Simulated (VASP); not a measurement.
# Be₂C: convergence, relaxation of the cell

Be₂C, Fm-3m (no. 225), 3 atoms in the cell. RevPBE; PAW potentials C, Be (PBE set). VASP 6.6.1. The cell is changed on purpose: volume scaled by 1.02.

Wanted: cell volume within 0.2 %; lattice lengths within 0.1 %; shortest distances from each atom, periodic images included within 0.005 Å.

What the run is for: cell.

The series start from Plane-wave cutoff (eV): 600; k-point mesh: 7 × 7 × 7; Relaxation passes: 2; Ionic threshold (EDIFFG): -0.005; Precision mode (PREC): Accurate; Relaxation algorithm: IBRION=2 POTIM=0.5; Electronic threshold (eV): 1e-6. Each series keeps the choices made before it, and each single choice may use up half of a tolerance. Times cover all steps of a run.

## Plane-wave cutoff (eV)

| Plane-wave cutoff (eV) | Cell volume (Å³) | Lattice lengths, largest deviation against the largest value | Shortest distances from each atom, periodic images included, largest deviation (Å) |
|---|---|---|---|
| 400 | 20.54 | 0.16 % | 0.0031 |
| 460 | 20.64 | 0.00097 % | 0.0000 |
| 520 | 20.64 | 0.0016 % | 0.0000 |
| 600 | 20.63 | 0.0072 % | 0.0001 |
| 700 | 20.63 | 0.019 % | 0.0004 |
| 840 (reference) | 20.64 | 0 % | 0.0000 |

## k-point mesh

| k-point mesh | Cell volume (Å³) | Lattice lengths, largest deviation against the largest value | Shortest distances from each atom, periodic images included, largest deviation (Å) |
|---|---|---|---|
| 4 × 4 × 4 | 20.64 | 0.0039 % | 0.0001 |
| 5 × 5 × 5 | 20.63 | 0.0039 % | 0.0001 |
| 6 × 6 × 6 | 20.64 | 0.0032 % | 0.0001 |
| 7 × 7 × 7 | 20.64 | 0.0016 % | 0.0000 |
| 9 × 9 × 9 | 20.64 | 0.00065 % | 0.0000 |
| 11 × 11 × 11 (reference) | 20.64 | 0 % | 0.0000 |

## Relaxation passes

| Relaxation passes | Cell volume (Å³) | Lattice lengths, largest deviation against the largest value | Shortest distances from each atom, periodic images included, largest deviation (Å) |
|---|---|---|---|
| 1 | 20.64 | 0 % | 0.0000 |
| 2 | 20.64 | 0 % | 0.0000 |
| 3 (reference) | 20.64 | 0 % | 0.0000 |

## Ionic threshold (EDIFFG)

| Ionic threshold (EDIFFG) | Cell volume (Å³) | Lattice lengths, largest deviation against the largest value | Shortest distances from each atom, periodic images included, largest deviation (Å) | Time (s) |
|---|---|---|---|---|
| -0.05 | 20.7 | 0.1 % | 0.0019 | 3.6 |
| -0.02 | 20.63 | 0.02 % | 0.0004 | 4.5 |
| -0.01 | 20.63 | 0.02 % | 0.0004 | 4.6 |
| -0.005 | 20.64 | 0 % | 0.0000 | 5.4 |
| -0.002 (reference) | 20.64 | 0 % | 0.0000 | 5.3 |

## Precision mode (PREC)

| Precision mode (PREC) | Cell volume (Å³) | Lattice lengths, largest deviation against the largest value | Shortest distances from each atom, periodic images included, largest deviation (Å) | Time (s) |
|---|---|---|---|---|
| Normal | 20.63 | 0.0042 % | 0.0001 | 3.3 |
| Accurate (reference) | 20.63 | 0 % | 0.0000 | 4.5 |

## Relaxation algorithm

| Relaxation algorithm | Cell volume (Å³) | Lattice lengths, largest deviation against the largest value | Shortest distances from each atom, periodic images included, largest deviation (Å) | Time (s) |
|---|---|---|---|---|
| IBRION=2 POTIM=0.5 | 20.63 | 0 % | 0.0000 | 3.3 |
| IBRION=2 POTIM=0.2 | 20.67 | 0.069 % | 0.0013 | 3.2 |
| IBRION=1 POTIM=0.5 | 20.63 | 0 % | 0.0000 | 3.2 |
| IBRION=1 POTIM=0.2 | 20.67 | 0.069 % | 0.0013 | 3.1 |

## Electronic threshold (eV)

| Electronic threshold (eV) | Cell volume (Å³) | Lattice lengths, largest deviation against the largest value | Shortest distances from each atom, periodic images included, largest deviation (Å) | Time (s) |
|---|---|---|---|---|
| 0.0001 | 20.7 | 0.12 % | 0.0022 | 2.3 |
| 1e-5 | 20.63 | 0.00097 % | 0.0000 | 3.1 |
| 1e-6 | 20.63 | 0 % | 0.0000 | 3.3 |
| 1e-7 (reference) | 20.63 | 0 % | 0.0000 | 3.6 |

## Question

The rows run from the loosest to the tightest (no order: relaxation algorithm). For each series: choose the loosest value from which every tighter one stays within half of the tolerance; where there is no order, keep the first row unless others stay within half of the tolerance and take at least 30 % less time, and then take the fastest.

## Answer

- Plane-wave cutoff (eV): 460
- k-point mesh: 4 × 4 × 4
- Relaxation passes: 1
- Ionic threshold (EDIFFG): -0.02
- Precision mode (PREC): Normal
- Relaxation algorithm: IBRION=2 POTIM=0.5
- Electronic threshold (eV): 1e-5

- Ionic threshold (EDIFFG): the chosen run and the next tighter one took the same steps, so the threshold itself isn't tested here.

## All choices together

| Input | Cell volume (Å³) | Lattice lengths, largest deviation against the largest value | Shortest distances from each atom, periodic images included, largest deviation (Å) |
|---|---|---|---|
| the program's defaults (naive) | 20.54 | 0.16 % | 0.0030 |
| chosen settings | 20.63 | 0.014 % | 0.0003 |
| reference settings throughout | 20.64 | 0 % | 0.0000 |

The tolerance is met.

Values of the reference run: Lattice lengths: 3.079, 3.079, 3.079 Å.

## The input

INCAR.step1:
```
GGA      = RE             # functional
ISMEAR   = 0              # smearing method
SIGMA    = 0.03           # smearing width, eV
LWAVE    = False          # write WAVECAR
LCHARG   = False          # write CHGCAR
NSW      = 80             # ionic steps
PREC     = Normal         # precision mode
LASPH    = True           # aspherical terms in the spheres
LREAL    = False          # projectors in reciprocal space
ALGO     = Normal         # electronic algorithm
EDIFF    = 1E-5           # SCF threshold, eV
NELM     = 120            # most SCF steps
GGA_COMPAT= False        
IBRION   = 2              # ionic algorithm
ISIF     = 3              # what is computed and relaxed
EDIFFG   = -0.02          # ionic threshold
NELMIN   = 4            
ENCUT    = 460            # plane-wave cutoff, eV
EFERMI   = MIDGAP       
POTIM    = 0.5            # step
```

INCAR.step2, as INCAR.step1 but for:
```
- NSW = 80
- IBRION = 2
- ISIF = 3
- EDIFFG = -0.02
- NELMIN = 4
- POTIM = 0.5
+ ISIF = 2
```

KPOINTS:
```
Automatic mesh
0
Gamma
  4 4 4
  0 0 0
```

POSCAR.step1:
```
Be2C
1.0
    0.0000000000      2.1793381662      2.1793381662
    2.1793381662      0.0000000000      2.1793381662
    2.1793381662      2.1793381662      0.0000000000
C Be
1 2
Direct
    0.0000000000      0.0000000000      0.0000000000
    0.7500000000      0.7500000000      0.7500000000
    0.2500000000      0.2500000000      0.2500000000
```

Commands (each step's output is kept before the next begins):
```
cat potpaw_PBE.64/C/POTCAR potpaw_PBE.64/Be/POTCAR > POTCAR
cp INCAR.step1 INCAR
cp POSCAR.step1 POSCAR
mpirun -np 1 vasp_std > vasp.out
cp CONTCAR POSCAR
cp INCAR.step2 INCAR
mpirun -np 1 vasp_std > vasp.out
```

The chosen input took VASP 6.6.1 3.1 s on 1 core (Intel Xeon 6975P-C (Granite Rapids)), a shared host.

## An input that fails: cutoff far too low, on coarse grids (PREC = Low)

It runs to its end, but against the unchanged starting input it is off by 5.2 % in the cell volume, 1.8 % in the lattice lengths, 0.0332 Å in the shortest distances from each atom, periodic images included.

Changes against the starting input:
```
(all steps)
- PREC = Accurate
- NELM = 120
- ENCUT = 600
+ PREC = Low
+ NELM = 88
+ ENCUT = 280
```
